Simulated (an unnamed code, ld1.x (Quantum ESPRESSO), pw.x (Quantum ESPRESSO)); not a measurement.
## From atom to crystal: RRKJ potential for manganese (Mn)

```
Element                 : manganese (Mn)
Generator               : ld1.x (Quantum ESPRESSO) 7.5
Type                    : norm-conserving RRKJ (Kleinman–Bylander form)
Functional              : PBE
Relativity              : scalar-relativistic
Frozen core             : [Ar]
Valence charge          : 7
Reference configuration : 3d5 4s1 4p1
Partial waves           : 4s (bound): rc 2.25 bohr; 4p (bound): rc 3.15 bohr; 3d (bound): rc 1.20 bohr
Local potential         : all-electron potential smoothed inside 1.05 bohr (lloc = -2)
Core correction         : none
rho0                    : 0.005
```

Atomic tests: cutoffs needed: 110 Ry and 140 Ry (the cutoffs (Ry, on a coarse ladder) from which the occupation-weighted sum of valence levels, in a spherical-Bessel basis at the reference potential, stays within 10 and 1 mRy of its value at 400 Ry); ghost test: ghost state, extra bound levels that the all-electron valence spectrum of the same l lacks: s at -48.4 eV; a true bound ghost makes a file unfit for plane-wave use (spherical-Bessel basis up to 400 Ry, 20 bohr box); configuration tests: 1 of 7 tests not solved or not reliable.

Crystal test: fcc Mn in pw.x 7.5, no spin, 16³ k-points, Fermi–Dirac smearing 0.01 Ry, cutoffs 170/680 Ry. The reference is all-electron LAPW (unnamed code) with the same functional, mesh and smearing; V0 and B0 come from Birch–Murnaghan fits to the pressures at five volumes. Errors are pseudo minus all-electron; Δ is the rms difference of the E(V) curves that follow from these fits, minima aligned, over ±6 % about the mean V0. Mesh and smearing are coarse, so the numbers serve the comparison and aren't converged zero-temperature values; the lattice is a test structure that the element need not adopt. Spin polarisation and strong correlation are left out, which matters for this element.

```csv
V (Å³/atom),P all-electron (GPa),P pseudo (GPa)
10.233,15.96,72.30
10.503,7.46,59.39
10.772,0.05,47.80
11.041,-6.42,37.38
11.311,-12.07,28.02
```

All-electron: a0 = 3.506 Å (V0 = 10.77 Å³/atom), B0 = 276.5 GPa.

Pseudopotential: mean pressure error (GPa): +47.98. The pressure does not cross zero within the volumes sampled, so no fit is given. The largest radius (3.15 bohr) exceeds half the bond length (2.34 bohr), so the spheres overlap, which is one possible source of error among others. This is a poor potential for the solid. Note: ghost state, extra bound levels that the all-electron valence spectrum of the same l lacks: s at -48.4 eV. A true bound ghost makes a file unfit for plane-wave use. Atomic configuration tests: 1 of 7 tests not solved or not reliable. The logarithmic derivative shows an extra or strongly shifted pseudo pole above the reference energy (p near 1.32 Ry).

**Question.** At the middle volume, how do free energy and pressure move when the wave cutoff is lowered (ecutrho kept at four times it)?

**Answer.**

| cutoff (Ry) | shift of F (meV/atom) | shift of P (GPa) |
| --- | --- | --- |
| 76 | +1590.4 | -102.48 |
| 102 | +89.4 | -12.52 |
| 136 | +2.2 | +0.08 |

The run at the middle volume (145 k-points, 9 iterations) took about 55 s on one core of a shared host (Neoverse-V1, 32 threads, 247 GiB, load 17).
